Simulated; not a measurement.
The calculation used DFT PBE, scalar-relativistic, plane waves, PAW. Cutoff 420 eV, Γ-centred meshes of about 0.25 Å⁻¹ or finer for metals and 0.3 Å⁻¹ for insulators (2π included), Gaussian smearing. Collinear spin where magnetic atoms keep a moment.

All energies are static (0 K, no zero-point motion).

Compare these two cells of Ga5Mo, each relaxed at this level.

A. (no moments)

```
CELL_PARAMETERS angstrom
4.67168 0.00000 0.00000
-2.33584 4.04579 0.00000
0.00000 0.00000 5.21427
ATOMIC_POSITIONS crystal
Ga 0.33333 0.66667 0.74515
Ga 0.66667 0.33333 0.74515
Ga 0.66667 0.33333 0.25485
Ga 0.33333 0.66667 0.25485
Ga 0.00000 0.00000 0.00000
Mo 0.00000 0.00000 0.50000
```

B. (no moments)

```
CELL_PARAMETERS angstrom
-3.28287 3.28287 5.11199
3.28287 -3.28287 5.11199
3.28287 3.28287 -5.11199
ATOMIC_POSITIONS crystal
Ga 0.99250 0.79968 0.50000
Ga 0.00750 0.20032 0.50000
Ga 0.79968 0.29968 0.80718
Ga 0.20032 0.70032 0.19282
Ga 0.49250 0.99250 0.19282
Ga 0.50750 0.00750 0.80718
Ga 0.70032 0.50750 0.50000
Ga 0.29968 0.49250 0.50000
Ga 0.50000 0.50000 0.00000
Ga 0.00000 0.00000 0.00000
Mo 0.75000 0.75000 0.00000
Mo 0.25000 0.25000 0.00000
```

Problem. Which form is favoured at zero pressure, and by what margin per atom?

Solution. B is lower, by 78 meV/atom. A has space group P6/mmm (No. 191), 16.4 Å³/atom and no gap on its mesh; B has space group I4/mcm (No. 140), 18.4 Å³/atom and no gap. Counting all near atoms (those within 1.25 times the shortest distance at each site; a plus sign parts nearer from farther groups; a slash parts the counts of unlike sites), A has Ga 5+6/2+12, Mo 2+12 and B has Ga 9/2+8, Mo 10. The lower one is the more open, so pressure narrows the difference. In A, Ga on a site of symmetry 3m has 5 Ga at 2.56–2.70 Å, 3 Mo at 2.98 Å and 3 Ga at 3.01 Å; Ga on a site of symmetry 6/mmm is surrounded by 2 Mo at 2.61 Å and 12 Ga at 3.01 Å; Mo has 2 Ga at 2.61 Å and 12 Ga at 2.98 Å. In B, Ga on a site of symmetry m is surrounded by 2 Mo at 2.71 Å and 7 Ga at 2.78–2.99 Å; Ga on a site of symmetry 4/m has 2 Mo at 2.56 Å and 8 Ga at 2.90 Å; Mo has 10 Ga at 2.56–2.71 Å. Both come from trial cells of a structure search, whose lowest cell (P4/mmm, 16.5 Å³/atom) lies 37 meV/atom below the lower of the two.

Trial moments fell under 0.15 μB along the way in P6/mmm and I4/mcm; another start might hold them. Cells relaxed within their symmetry can be saddle points. Some types were kept out of the candidates beforehand, so the set may lack a known form.

Wall times with 6 to 12 atoms in the input, where recorded: PBE single point (2 runs), 23 to 86 s each; PBE cell relaxation (3 runs), 1.7 to 7.5 min each. They ran on one thread of Intel Xeon Platinum 8259CL (Skylake/Cascade Lake). Launch command: `dft run input.yaml --threads 1 --pin off --max-ram 2560MiB --backend cpu --events-out ev --progress --plain --runs-dir out`. This isn't a like-for-like benchmark. The hosts were shared with other jobs. The program was a development build.
